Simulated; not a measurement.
All cells: G0W0@PBE, plasmon-pole screening, hard PAW set made for 700 eV; response cutoff 200 eV, empty bands to 200 eV, primitive cells on a 4×4×4 mesh, the pole fitted at a frequency of each cell's own, no spin-orbit coupling. Band edges are those of the mesh. The mesh is coarse, the sums aren't at the basis limit and many cells are compressed or hypothetical, so the values aren't those of the ambient crystals.

(1) Which cell has the G0W0 correction to the gap between the Kohn-Sham band edges equal to 1.26 eV?
A.
```
O Li
1.0
     0.00000    2.22915    2.22915
     2.22915    0.00000    2.22915
     2.22915    2.22915    0.00000
O Li
1 2
Cartesian
  0.0000 0.0000 0.0000
  1.1146 1.1146 1.1146
  3.3437 3.3437 3.3437
```
B.
```yaml
crystal:
  lattice:
    - [0.00000, 3.16000, 3.16000]
    - [3.16000, 0.00000, 3.16000]
    - [3.16000, 3.16000, 0.00000]
  atoms:
    - { symbol: Ba, position: [0.00000, 0.00000, 0.00000] }
    - { symbol: S, position: [0.50000, 0.50000, 0.50000] }
```
C.
```
Al As
1.0
     0.00000    2.80000    2.80000
     2.80000    0.00000    2.80000
     2.80000    2.80000    0.00000
Al As
1 1
Direct
  0.00000 0.00000 0.00000
  0.25000 0.25000 0.25000
```

Results:

(1) B. The others: AlAs 0.65 eV, Li2O 2.33 eV.

Model cells at fixed atoms, which needn't be the relaxed known crystals. The mesh overscreens AlAs strongly, which shrinks the G0W0 correction.
